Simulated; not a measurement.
Computed with DFT PBE, scalar-relativistic, plane waves, PAW. Cutoff 420 eV, Γ-centred meshes of about 0.25 Å⁻¹ or finer for metals and 0.3 Å⁻¹ for insulators (2π included), Gaussian smearing. No spin polarisation.

Relaxed structures of BeZn2Se3, with energies over the first row. Coordination counts Se atoms around Be and Zn (those within 1.25 times the shortest such distance or 1.15 times the sum of covalent radii).

```tsv
#	form	sites	V (Å³/atom)	coordination	ΔE (meV/atom)
1	Cmc2_1	Be 4a; Zn 8b; Se 8b, 4a	21.3	Be 4, Zn 4	0
2	Cc	Be 4a; Zn 4a, 4a; Se 4a, 4a, 4a	21.3	Be 4, Zn 4	1
3	Imm2	Be 2a; Zn 4d; Se 2b, 4d	21.3	Be 4, Zn 4	4
4	P3m1	Be 1a; Zn 1b, 1c; Se 1a, 1c, 1b	21.5	Be 4, Zn 4	28
```

A further structure, relaxed alike:

```
Be Zn Se
1.0
    -1.95272    1.95272    8.40556
     1.95272   -1.95272    8.40556
     1.95272    1.95272   -8.40556
Be Zn Se
1 2 3
Direct
  0.00000 0.00000 0.00000
  0.33864 0.33864 0.00000
  0.66136 0.66136 0.00000
  0.75000 0.25000 0.50000
  0.42809 0.92809 0.50000
  0.07191 0.57191 0.50000
```

Problem. Where does it fall in the ranking, and at what energy?

Solution. It falls between rows 3 and 4, 15 meV/atom above row 1, with space group I-4m2 (No. 119) and 21.4 Å³/atom. Counting Se atoms around Be and Zn, this cell and row 1 both have Be 4, Zn 4. Be is surrounded by 4 Se at 2.30 Å; Zn is surrounded by 4 Se at 2.46 Å; Se on a site of symmetry -4m2 is surrounded by 4 Zn at 2.46 Å; Se on a site of symmetry 2mm is surrounded by 2 Be at 2.30 Å and 2 Zn at 2.46 Å.

With atoms moved at random, row 1, row 2 and row 3 came back. Row 4 and the further cell had no clear such test and can be saddle points.

Wall times, where recorded: PBE cell relaxation (5 runs, 6 to 12 atoms), 55 s to 3.4 min each on one thread; PBE phonon run, 21 min on 3 threads. They ran on AMD EPYC 9R45 (Zen 5). Launch command of the longest: `dft run input.yaml --threads 3 --pin off --max-ram 7680MiB --backend cpu --events-out ev --progress --plain --runs-dir out`. This isn't a like-for-like benchmark. The hosts were shared with other jobs. The program was a development build.
